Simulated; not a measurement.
## Quasiparticle gap of AlGaAs2 (zincblende [001] superlattice) (Pmm2)

How far does one-shot GW move the PBEsol gap of AlGaAs2 (zincblende [001] superlattice) (Pmm2)?

Calculated with an electronic-structure code; PBEsol, then G0W0 on it, plane waves, PAW.

The structure was built from a prototype and need not be the compound's stable phase.

### Step 1. The starting structure

The structure is tetragonal, space group P-4m2 (No. 115). Conventional cell: a = 4.000 Å, b = 4.000 Å, c = 11.315 Å, α = 90.00°, β = 90.00°, γ = 90.00°. Ga has 4 As at 2.45 Å nearest. As has 4 Ga at 2.45 Å nearest. As has 2 Al at 2.45 Å and 2 Ga at 2.45 Å nearest. Nearest to Al lie 4 As at 2.45 Å. As has 4 Al at 2.45 Å nearest. It derives from GaAs. Farther neighbours are not listed. That group holds within 0.01 Å; judged at 0.001 Å it is Pmm2 (No. 25).

As a file:

```cif
data_structure
_symmetry_space_group_name_H-M 'P 1'
_symmetry_Int_Tables_number 1
_cell_length_a 4.0003
_cell_length_b 4.0003
_cell_length_c 11.3145
_cell_angle_alpha 90.000
_cell_angle_beta 90.000
_cell_angle_gamma 90.000
_cell_volume 181.06
loop_
_atom_site_label
_atom_site_type_symbol
_atom_site_fract_x
_atom_site_fract_y
_atom_site_fract_z
_atom_site_occupancy
Ga1 Ga 0.00000 0.00000 0.06258 1
As2 As 0.50000 0.00000 0.18742 1
Ga3 Ga 0.50000 0.50000 0.31226 1
As4 As 0.00000 0.50000 0.43711 1
Al5 Al 0.00000 0.00000 0.56195 1
As6 As 0.50000 0.00000 0.68711 1
Al7 Al 0.50000 0.50000 0.81226 1
As8 As 0.00000 0.50000 0.93742 1
```

The start is a generated structure, not a measured one. The default PAW set here is soft_1. Its files were made with PBE; for other functionals the partial waves and projectors stay those of PBE.

### Step 2. Relaxation

The structure is relaxed first.

This step: DFT, PBEsol, plane waves, PAW.

input.yaml

```yaml
crystal:
  lattice:
    - [4.0002798379, 0.0, 0.0]
    - [0.0, 4.0002798379, 0.0]
    - [0.0, 0.0, 11.3145044553]
  atoms:
    - { symbol: Ga, position: [0.0, 0.0, 0.0625784391] }
    - { symbol: As, position: [0.5, 0.0, 0.1874215609] }
    - { symbol: Ga, position: [0.5, 0.5, 0.3122646826] }
    - { symbol: As, position: [0.0, 0.5, 0.4371078043] }
    - { symbol: Al, position: [0.0, 0.0, 0.561950926] }
    - { symbol: As, position: [0.5, 0.0, 0.6871078043] }
    - { symbol: Al, position: [0.5, 0.5, 0.8122646826] }
    - { symbol: As, position: [0.0, 0.5, 0.9374215609] }
kpoints:
  mp_grid: { grid: [6, 6, 2] }
hamiltonian:
  xc: pbesol
  pseudopotentials: { kind: paw, paw: { folder: "./paw" } }
scf:
  occupations: { method: fermi_dirac, width: 0.02 }
relax:
  f_tol: 0.015
  max_steps: 100
  cell: {}
```

Launch:

```console
$ dft run input.yaml --threads 3 --pin off --max-ram 92160MiB --backend cuda --events-out ev --progress --plain --runs-dir out --devices 1 --max-vram 13GiB
```

Numbers of over 12 decimals in the logs are rounded to 6 here.

What it wrote:

```text
Warning: <dir> the record states the generating functional pbe (its physics header spells it `PBE`), which answers neither for hamiltonian.xc's functional nor for the pbesol family's — results may be inconsistent (PPs are generated against a specific XC)
Warning: <dir> the record states the generating functional pbe (its physics header spells it `PBE`), which answers neither for hamiltonian.xc's functional nor for the pbesol family's — results may be inconsistent (PPs are generated against a specific XC)
Warning: <dir> the record states the generating functional pbe (its physics header spells it `PBE`), which answers neither for hamiltonian.xc's functional nor for the pbesol family's — results may be inconsistent (PPs are generated against a specific XC)
GPUs: using 1 of 1 available (devices: 1).
Engine: dft, x86_64-unknown-linux-gnu
Pseudopotentials: kind: paw
Pseudopotential: Ga, paw, valence charge 13, recommended cutoff 420 eV (normal), <dir>
Pseudopotential: As, paw, valence charge 15, recommended cutoff 420 eV (normal), <dir>
Pseudopotential: Al, paw, valence charge 3, recommended cutoff 420 eV (normal), <dir>
Functional definition: PBEsol
  exchange = pbesol_x
  correlation = pbesol_c
device memory: the entry about to start is reckoned to put 2.9 GiB on a device that reports 72.1 GiB free (of which the cap on the GPU budget leaves the run 13.0 GiB)
GPU FFT provider: cuFFT
GPU libraries: cuBLAS 13.8.2, cuFFT 12.4.0, cuSOLVER 12.3.4
Crystal: 8 atoms, lattice volume = 181.057 Å³
Basis set: ecut = 420 eV, 3549 PW (Γ), exchange–correlation on 54×54×160 points (8 copies of the dense FFT grid, shifted against one another)
Bands: 56, of which v1, the nominal top of the filled ones, is band 46 counted from 1 (45 counted from 0)
Symmetry: 4 space group operations
Space group: Pmm2 (ITA 25), of the structure as read, at distance tolerance 5.7e-5 Å
k-points: 32 of 72
Non-local potential: Ga, projectors of the file, l = 0: 2, l = 1: 2, l = 2: 3, l = 3: 1
Non-local potential: As, projectors of the file, l = 0: 2, l = 1: 2, l = 2: 3, l = 3: 1
Non-local potential: Al, projectors of the file, l = 0: 2, l = 1: 2, l = 2: 1
PAW form: soft (Blöchl's): semilocal exchange-correlation on the pseudo side does not see the compensation charge
PAW frozen core: Ga, regenerated for the run's functional, and the local potential with it (the file was generated under x = pbe(κ = 0.804, μ = 0.219515), c = pbe(β = 0.066725))
PAW frozen core: As, regenerated for the run's functional, and the local potential with it (the file was generated under x = pbe(κ = 0.804, μ = 0.219515), c = pbe(β = 0.066725))
PAW frozen core: Al, regenerated for the run's functional, and the local potential with it (the file was generated under x = pbe(κ = 0.804, μ = 0.219515), c = pbe(β = 0.066725))
PAW one-centre angular grid: Ga, 590 points (default); XC on 64 Gauss nodes
PAW one-centre angular grid: As, 590 points (default); XC on 64 Gauss nodes
PAW one-centre angular grid: Al, 110 points (default); XC on 64 Gauss nodes
Initial density: superposition of atomic densities (chi_scale 0.1, normalization cell, long waves kept (reshape's long-wave potential 0.18 eV rms))
Initial wavefunctions: pseudopotential atomic-orbital guess
GPU buffer pool allocated for 58320 grid points (all kernels)
GPU transforms: local potential and band sums: pruned to the plane-wave sphere, on 27×27×75
Functional: x = pbesol(κ = 0.804, μ = 0.123457), c = pbesol(β = 0.046)
SCF iter   1: F=—  HF=-27791.214372 eV  |F-HF|=—  |Δ(HF+E_count)|=         —  Δρ=4.18e-2  dr2=2.40e0  ethr=3.10e-3  ⟨swp⟩=6.3  Hψ=6642  notcnv=0  defer=1
preconditioner: auto → Resta (q_TF=auto, 2.437 Å⁻¹)  ε∞=3.4  [insulator: Δε(μ)=1.233 eV  Ē_g=12.913 eV  σ=0.020 eV  W_gap=1.00  n_scr=48 (ndim 8)  ℏωp=19.9 eV  f_vac=0.000  D(μ)=0.00/eV (n_scr^D=0)  ε∞_Penn≈3.4]
SCF iter   2: F=—  HF=-27790.796657 eV  |F-HF|=—  |Δ(HF+E_count)|=   4.18e-1  Δρ=2.25e-2  dr2=7.30e-1  ethr=2.60e-3  ⟨swp⟩=2.0  Hψ=2272  notcnv=0  defer=127
SCF iter   3: F=—  HF=-27790.622990 eV  |F-HF|=—  |Δ(HF+E_count)|=   1.74e-1  Δρ=4.50e-3  dr2=8.05e-2  ethr=7.93e-4  ⟨swp⟩=2.1  Hψ=2693  notcnv=0  defer=127
SCF iter   4: F=—  HF=-27790.593026 eV  |F-HF|=—  |Δ(HF+E_count)|=   3.00e-2  Δρ=1.95e-3  dr2=5.44e-3  ethr=8.74e-5  ⟨swp⟩=2.9  Hψ=2846  notcnv=0  defer=127
SCF iter   5: F=—  HF=-27790.595893 eV  |F-HF|=—  |Δ(HF+E_count)|=   2.87e-3  Δρ=4.67e-4  dr2=7.62e-4  ethr=5.91e-6  ⟨swp⟩=2.0  Hψ=2930  notcnv=0  defer=127
SCF iter   6: F=—  HF=-27790.596091 eV  |F-HF|=—  |Δ(HF+E_count)|=   1.98e-4  Δρ=1.79e-4  dr2=6.17e-5  ethr=8.29e-7  ⟨swp⟩=2.0  Hψ=2884  notcnv=0  defer=127
SCF iter   7: F=—  HF=-27790.596375 eV  |F-HF|=—  |Δ(HF+E_count)|=   2.85e-4  Δρ=6.20e-5  dr2=4.82e-6  ethr=6.71e-8  ⟨swp⟩=2.0  Hψ=3178  notcnv=0  defer=127
SCF iter   8: F=—  HF=-27790.596380 eV  |F-HF|=—  |Δ(HF+E_count)|=   4.44e-6  Δρ=2.48e-5  dr2=8.09e-7  ethr=5.24e-9  ⟨swp⟩=2.0  Hψ=3137  notcnv=0  defer=127
SCF iter   9: F=-27790.596380 eV  HF=-27790.596380 eV  |F-HF|=1.41e-8  |Δ(HF+E_count)|=   2.19e-7  Δρ=5.35e-6  dr2=5.82e-8  ethr=1.09e-10  ⟨swp⟩=3.1  Hψ=8001  notcnv=0
SCF 1 converged in 9 iterations: F = -27790.596380 eV  dr2 = 5.82e-8
  greatest PAW one-centre occupation: 0.999 electrons in one spin orbital (limit 2), on the As atom at site 1 (counted from 0), in its partial waves of l = 2
relax step   1: F+E_penalty+E_count = -27790.59638009 eV  Δ(F+E_penalty+E_count) = +0.000e0 eV  max|allowed force component| = 3.557e-2 eV/Å  Δτ_max = 0.0000 Å  P = +0.381 GPa  Ω = 181.057 Å³  (9 SCF iters, dr2 threshold 1.00e-7 eV, accepted)
[...]
relax step   2: F+E_penalty+E_count = -27790.59776526 eV  Δ(F+E_penalty+E_count) = -1.385e-3 eV  max|allowed force component| = 6.373e-3 eV/Å  Δτ_max = 0.0056 Å  P = +0.033 GPa  Ω = 181.929 Å³  energy of the carried Pulay correction = -1.285e-4 eV  (5 SCF iters, dr2 threshold 5.08e-7 eV, accepted)
[...]
relax step   3: F+E_penalty+E_count = -27790.59778779 eV  Δ(F+E_penalty+E_count) = -2.253e-5 eV  max|allowed force component| = 1.975e-3 eV/Å  Δτ_max = 0.0016 Å  P = -0.005 GPa  Ω = 182.028 Å³  energy of the carried Pulay correction = -1.430e-4 eV  (5 SCF iters, dr2 threshold 9.97e-9 eV, accepted)
[...]
relax step   4: F+E_penalty+E_count = -27790.59793090 eV  Δ(F+E_penalty+E_count) = -1.431e-4 eV  max|allowed force component| = 1.961e-3 eV/Å  Δτ_max = 0.0000 Å  P = -0.004 GPa  Ω = 182.028 Å³  stress off target by 5.13e-3 GPa  SCF on the basis re-selected at this cell (its energy is not comparable with the rows above)  (5 SCF iters)
basis re-selected at this cell: Δ(F+E_penalty+E_count) = -1.431e-4 eV, ΔP = +0.000 GPa vs the last step (what re-selecting the basis moved, of the pressure what is left beyond the Pulay correction that the steps carried, after the strain that the cell walked since its last selection, with what the two solves' SCF thresholds leave and, on support functions, any second-order correction that the steps lacked; it is no m [...]
SCF converged after 5 iterations
Free energy (F): -27790.597931 eV
Harris-Foulkes:  -27790.597931 eV  (|F-HF|=2.26e-10)
Internal energy: -27790.597931 eV  (E = F + TS)
E sigma→0 (E₀):  -27790.597931 eV
Fermi energy:    7.389089 eV
--- Per-component energies (eV) ---
  E_band       = -1212.012659
  E_kinetic    = 660.962507
  E_local      = -13466.932175  (includes V_loc(G=0)·N_el)
  E_nonlocal   = -1731.575605
  E_hartree    = 7533.130315
  E_xc         = -480.347978
  E_vxc        = -465.743556  (∫ρ·V_xc dr)
  E_paw        = -12702.709655  (= ΣΔE_a)
  E_vpaw       = -1274.984151  (= ΣTr[D̂ρ^β])
  E_aug_tail   = -0.000538  (compensation charges beyond the density's cutoff)
  E_ewald      = -7608.754760
  E_core_change = 5.629957  (= ΣΔE_core)
  E_smearing   = -0.000000  (= −TS)
  E_closure    = 0.000000  (closes the sum)
  Σ components = -27790.597931   (vs F -27790.597931, Δ=0.00e0)
--- Forces (eV/Å), atoms counted from 1 ---
  atom   1  Ga     0.00000000     0.00000000     0.00028835
  atom   2  As    -0.00000000    -0.00000000    -0.00065509
  atom   3  Ga     0.00000000    -0.00000000    -0.00090017
  atom   4  As    -0.00000000     0.00000000    -0.00112645
  atom   5  Al     0.00000000    -0.00000000    -0.00077063
  atom   6  As    -0.00000000     0.00000000    -0.00000306
  atom   7  Al     0.00000000    -0.00000000     0.00120645
  atom   8  As    -0.00000000    -0.00000000     0.00196086
  max |Σ_I F_I| component: 2.53e-7 eV/Å
--- Stress (GPa, compression-positive) ---
       -0.002593       0.000000      -0.000000
        0.000000      -0.004972       0.000000
       -0.000000       0.000000      -0.005128
  P = ⅓ Tr σ = -0.0042 GPa (-0.042 kbar)
--- Band table (eV; the first three rows and the last of 32) ---
  k-point 0: bands = [... 42 lower, 5.3213, 6.8422, 6.8423, 6.8437, 7.9132, 8.1743, 8.6403, 9.1232, ... 6 higher]
  k-point 1: bands = [... 42 lower, 6.1327, 6.1328, 6.3802, 6.3804, 8.2245, 8.5431, 9.0572, 9.1152, ... 6 higher]
  k-point 2: bands = [... 42 lower, 5.4194, 5.4386, 6.2569, 6.7532, 8.5604, 9.0431, 9.5158, 9.7279, ... 6 higher]
  k-point 31: bands = [... 42 lower, 4.0033, 4.0385, 4.0606, 4.0833, 9.0114, 9.2413, 9.3356, 9.5662, ... 6 higher]
--- Relaxed structure (3 steps of the walk, 3 accepted, 1 SCFs on fresh bases) ---
  F+E_penalty+E_count = -27790.59793090 eV   max|allowed force component| = 1.961e-3 eV/Å   (the final SCF, on the basis selected at the relaxed cell)
  cell:  # Å, volume = 182.0281 Å³
    - [4.012100, 0.0, 0.0]
    - [0.0, 4.012177, 0.0]
    - [0.0, 0.0, 11.308020]
  atoms:
    - { symbol: Ga, position: [0.0, 0.0, 0.062645] }
    - { symbol: As, position: [0.500000, 0.0, 0.187275] }
    - { symbol: Ga, position: [0.500000, 0.5, 0.311893] }
    - { symbol: As, position: [0.0, 0.5, 0.436977] }
    - { symbol: Al, position: [0.0, 0.0, 0.561936] }
    - { symbol: As, position: [0.500000, 0.0, 0.687261] }
    - { symbol: Al, position: [0.500000, 0.5, 0.812583] }
    - { symbol: As, position: [0.0, 0.5, 0.937548] }
```

Elapsed: 21 s, on 1 × NVIDIA H100 80GB HBM3 (shared by 6 runs) with 3 threads of AMD EPYC 7R13 (Zen 3), shared host; peak memory 1 GiB; 11 s of CPU time.

Step by step:

```tsv
step	energy less that of the first step (eV)	largest force component (eV/Å)	pressure (GPa)	volume (Å³)
1	0.0000	0.0356	0.38	181.06
2	-0.0014	0.0064	0.03	181.93
3	-0.0014	0.0020	0.00	182.03
4*	-0.0016	0.0020	0.00	182.03
```

Relaxation steps marked * repeat the geometry before them on a plane-wave basis chosen anew for their cell, so energy and pressure can jump there.

Forces are held to the 4 operations that the run works with; a distortion that breaks them can't arise in this run.

```tsv
cell as run	before	after	change
a (Å)	4.000	4.012	+0.3 %
b (Å)	4.000	4.012	+0.3 %
c (Å)	11.315	11.308	-0.1 %
volume (Å³/atom)	22.63	22.75	+0.5 %
```

The program's warnings for this run: band table not solved further; pseudo functional mismatch.

### Step 3. Bands along the symmetry lines

Levels along a band path and on the mesh show where this functional puts the band edges.

input.yaml

```yaml
crystal:
  lattice:
    - [4.0121004254, 0.0, 0.0]
    - [0.0, 4.0121774824, 0.0]
    - [0.0, 0.0, 11.3080197639]
  atoms:
    - { symbol: Ga, position: [0.0, 0.0, 0.0626448666] }
    - { symbol: As, position: [0.5, 0.0, 0.1872745596] }
    - { symbol: Ga, position: [0.5, 0.5, 0.3118934675] }
    - { symbol: As, position: [0.0, 0.5, 0.4369768512] }
    - { symbol: Al, position: [0.0, 0.0, 0.5619357869] }
    - { symbol: As, position: [0.5, 0.0, 0.6872607466] }
    - { symbol: Al, position: [0.5, 0.5, 0.8125828688] }
    - { symbol: As, position: [0.0, 0.5, 0.9375483135] }
kpoints:
  mp_grid: { grid: [6, 6, 2] }
  band_path:
    path:
      - [[0.0, 0.0, 0.0], [0.5, 0.0, 0.0], [0.5, 0.5, 0.0], [0.0, 0.5, 0.0], [0.0, 0.0, 0.0], [0.0, 0.0, 0.5], [0.5, 0.0, 0.5], [0.5, 0.5, 0.5], [0.0, 0.5, 0.5], [0.0, 0.0, 0.5]]
      - [[0.5, 0.0, 0.0], [0.5, 0.0, 0.5]]
      - [[0.0, 0.5, 0.0], [0.0, 0.5, 0.5]]
      - [[0.5, 0.5, 0.0], [0.5, 0.5, 0.5]]
    npoints: 10
hamiltonian:
  xc: pbesol
  pseudopotentials: { kind: paw, paw: { folder: "./paw" } }
scf:
  occupations: { method: fermi_dirac, width: 0.02 }
  n_extra_bands: 6
output:
  eigenvalues: true
  forces: true
  stress: true
  write_density: true
  write_potential: true
  elf: true
  volumetric_format: npy
```

What it wrote:

```text
Warning: 4 symmetry operations that the atoms keep within the bar at which the run's group was sought (crystal.symmetry.tolerance 1.0e-5, or twice it) were not taken beside the 4 unitary ones that the detection took (of a slab, those that keep its plane). If the more symmetric cell is meant, write the vectors of crystal.lattice to more decimals, or, with the positions in fractional coordinates, give it by lengths and [...]
[...]
GPUs: using 1 of 1 available (devices: 1).
[...]
GPU FFT provider: cuFFT
GPU libraries: cuBLAS 13.8.2, cuFFT 12.4.0, cuSOLVER 12.3.4
Crystal: 8 atoms, lattice volume = 182.028 Å³
Basis set: ecut = 420 eV, 3549 PW (Γ), exchange–correlation on 54×54×160 points (8 copies of the dense FFT grid, shifted against one another)
Bands: 52, of which v1, the nominal top of the filled ones, is band 46 counted from 1 (45 counted from 0)
Symmetry: 4 space group operations
[...]
k-points: 32 of 72
[...]
GPU buffer pool allocated for 58320 grid points (all kernels)
[...]
SCF iter   1: F=—  HF=-27791.211554 eV  |F-HF|=—  |Δ(HF+E_count)|=         —  Δρ=4.16e-2  dr2=2.38e0  ethr=3.10e-3  ⟨swp⟩=6.5  Hψ=6170  notcnv=0
[...]
SCF iter   9: F=-27790.597931 eV  HF=-27790.597931 eV  |F-HF|=2.12e-8  |Δ(HF+E_count)|=   2.35e-7  Δρ=4.86e-6  dr2=2.85e-8  ethr=1.09e-10  ⟨swp⟩=13.0  Hψ=13135  notcnv=0
SCF 1 converged in 9 iterations: F = -27790.597931 eV  dr2 = 2.85e-8
[...]
NSCF: frozen V_eff on 124 k-points
SCF converged after 9 iterations
Free energy (F): -27790.597931 eV
[...]
Internal energy: -27790.597931 eV  (E = F + TS)
E sigma→0 (E₀):  -27790.597931 eV
Fermi energy:    7.389079 eV
[...]
--- Forces (eV/Å), atoms counted from 1 ---
  atom   1  Ga     0.00000000     0.00000000     0.00028395
  atom   2  As     0.00000000    -0.00000000    -0.00065504
  atom   3  Ga     0.00000000    -0.00000000    -0.00089582
  atom   4  As     0.00000000    -0.00000000    -0.00109902
  atom   5  Al     0.00000000    -0.00000000    -0.00076470
  atom   6  As     0.00000000    -0.00000000    -0.00000293
  atom   7  Al     0.00000000     0.00000000     0.00119997
  atom   8  As     0.00000000     0.00000000     0.00193304
  max |Σ_I F_I| component: 5.38e-7 eV/Å
--- Stress (GPa, compression-positive) ---
       -0.002550       0.000000      -0.000000
        0.000000      -0.004929      -0.000000
       -0.000000      -0.000000      -0.005085
  P = ⅓ Tr σ = -0.0042 GPa (-0.042 kbar)
--- Band table (eV; the first three rows and the last of 32) ---
  k-point 0: bands = [... 42 lower, 5.3213, 6.8422, 6.8423, 6.8436, 7.9132, 8.1742, 8.6403, 9.1232, ... 2 higher]
  k-point 1: bands = [... 42 lower, 6.1327, 6.1328, 6.3802, 6.3804, 8.2245, 8.5430, 9.0572, 9.1152, ... 2 higher]
  k-point 2: bands = [... 42 lower, 5.4194, 5.4386, 6.2569, 6.7531, 8.5604, 9.0431, 9.5158, 9.7278, ... 2 higher]
  k-point 31: bands = [... 42 lower, 4.0033, 4.0384, 4.0605, 4.0833, 9.0114, 9.2413, 9.3356, 9.5661, ... 2 higher]
```

Elapsed: 17 s, on 1 × NVIDIA H100 80GB HBM3 (shared by 6 runs) with 3 threads; peak memory 1.1 GiB; 9.8 s of CPU time.

In the SCF lines HF is the Harris–Foulkes energy and dr2 the Hartree energy of the density residual, in eV; the loop may stop once dr2 is under the threshold and the program's other checks hold. Hψ counts applications of the Hamiltonian.

Numbers from this step:

* pressure: -0.004188 GPa
* filled bands: 46
* gap: 1.070 eV
* valence top at: Γ
* conduction bottom at: Γ
* least direct gap: 1.070 eV

Over mesh and path the gap is 1.070 eV, direct, at k = Γ. The program's warnings for this run: near symmetry operations not taken; pseudo functional mismatch.

The electronic bands at the labelled points (eV, zero at the top of the highest nominally filled band):

```tsv
point	band 43	band 44	band 45	band 46	band 47	band 48	band 49	band 50
Γ	-1.52	0.00	0.00	0.00	1.07	1.33	1.80	2.28
halfway	-1.30	-1.28	-1.18	-0.22	1.96	2.35	2.58	3.01
X	-0.98	-0.97	-0.97	-0.96	1.42	1.45	3.04	3.04
halfway	-2.27	-2.26	-1.74	-1.74	2.64	2.65	3.05	3.14
S	-2.42	-2.41	-2.41	-2.41	1.32	1.35	1.88	1.88
halfway	-2.27	-2.26	-1.74	-1.73	2.64	2.65	3.05	3.14
Y	-0.98	-0.97	-0.97	-0.96	1.42	1.45	3.04	3.04
halfway	-1.30	-1.28	-1.18	-0.22	1.96	2.35	2.58	3.01
Γ	-1.52	0.00	0.00	0.00	1.07	1.33	1.80	2.28
halfway	-1.08	-0.66	-0.17	-0.17	1.34	1.69	1.85	2.03
Z	-0.71	-0.71	-0.46	-0.46	1.38	1.70	2.21	2.27
halfway	-0.68	-0.60	-0.54	-0.49	1.63	2.09	2.30	2.44
U	-1.10	-1.06	-1.00	-0.98	2.16	2.22	2.76	2.79
halfway	-1.84	-1.83	-1.80	-1.80	2.11	2.17	2.46	2.49
R	-2.84	-2.81	-2.78	-2.76	2.17	2.40	2.49	2.72
halfway	-1.84	-1.83	-1.80	-1.80	2.11	2.17	2.46	2.49
T	-1.10	-1.06	-1.00	-0.98	2.16	2.22	2.76	2.79
halfway	-0.68	-0.60	-0.54	-0.49	1.63	2.09	2.30	2.44
Z	-0.71	-0.71	-0.46	-0.46	1.38	1.70	2.21	2.27
jump to X	-0.98	-0.97	-0.97	-0.96	1.42	1.45	3.04	3.04
halfway	-1.11	-1.07	-0.99	-0.97	1.75	1.79	2.96	2.97
U	-1.10	-1.06	-1.00	-0.98	2.16	2.22	2.76	2.79
jump to Y	-0.98	-0.97	-0.97	-0.96	1.42	1.45	3.04	3.04
halfway	-1.11	-1.07	-0.99	-0.97	1.75	1.79	2.96	2.97
T	-1.10	-1.06	-1.00	-0.98	2.16	2.22	2.76	2.79
jump to S	-2.42	-2.41	-2.41	-2.41	1.32	1.35	1.88	1.88
```

ELF in the ca plane at fractional y = 0.000, with atoms of Ga and As and Al within 0.2 Å of it. It is the smooth field of the valence electrons, not physical close to the nuclei.

Values, 6 rows by 16 columns, each cell a mean:
```
0.17 0.13 0.39 0.35 0.10 0.02 0.09 0.29 0.14 0.33 0.67 0.40 0.12 0.03 0.08 0.24
0.26 0.49 0.71 0.60 0.44 0.10 0.04 0.13 0.32 0.80 0.79 0.61 0.47 0.13 0.04 0.13
0.19 0.62 0.38 0.24 0.60 0.26 0.03 0.03 0.25 0.68 0.38 0.24 0.62 0.33 0.03 0.03
0.22 0.63 0.49 0.35 0.58 0.23 0.03 0.04 0.27 0.72 0.50 0.35 0.61 0.29 0.03 0.04
0.25 0.37 0.67 0.59 0.34 0.06 0.05 0.18 0.28 0.75 0.83 0.62 0.37 0.08 0.05 0.17
0.13 0.11 0.31 0.24 0.06 0.02 0.10 0.32 0.13 0.26 0.52 0.28 0.06 0.02 0.09 0.25
```
Columns run along c (11.3 Å), rows up along a (4.0 Å). Atoms in or near the plane, at fractional coordinates: Ga at (0.06, 0.00), As at (0.19, 0.50), Al at (0.56, 0.00), As at (0.69, 0.50).

Electrostatic potential energy in the ca plane at fractional y = 0.000, with atoms of Ga and As and Al within 0.2 Å of it. With pseudopotentials it is smooth inside the atoms' cores, unlike the true potential.

Values in eV, 6 rows by 16 columns, each cell a mean:
```
 9 15  2  9 11 11 10  4 -4 -1  0  9 11 11 10  5
 4  2 -3 -3  6 11 11  9  3  1 -3 -3  7 11 11  9
10  3  5 13 -2 10 11 10 10  3  5 13 -2 10 11 11
 9  4 -1  5  0 10 11 10  9  3 -1  5  0 10 11 10
 2  1  0  2  9 11 11  8 -1 -3  0  2  9 11 11  8
15 22  1  9 11 11 10  3 -1  6 -1  9 11 11 10  4
```
Columns run along c (11.3 Å; values clipped at the 3rd and 97th percentile), rows up along a (4.0 Å). Atoms in or near the plane, at fractional coordinates: Ga at (0.06, 0.00), As at (0.19, 0.50), Al at (0.56, 0.00), As at (0.69, 0.50).

(Part 1 of 2 ends here.)

[Paths, hosts, dates, memory and timing lines, banners, echoed tables and standing remarks are left out of the program output.]

[Logs are printed without paths, hosts, clocks, repeated set-up lines and the standing remarks that a program may print on its own settings, such as how far it seeks lower states.]

[Runs of the session that timed out or met a known fault of the program may be left out.]

[Cells called generated may have been cut or substituted from an entry of the Crystallography Open Database or the Materials Project.]

[Hosts, paths, dates, database ids (printed as entryN), source tags and the programs' standing remarks are cut or masked in the printed files.]

[Where an RPA ε∞ is given, it is that of the G0W0 mesh and is not shown converged in it. Names of k-points follow the symmetry that the program found, which can be lower than the space group named. Band edges on a path are those of the sampled points; other points can move an edge, and change direct to indirect where valleys lie close.]

[Hybrid gaps are those of their k-mesh and are not shown converged in it.]
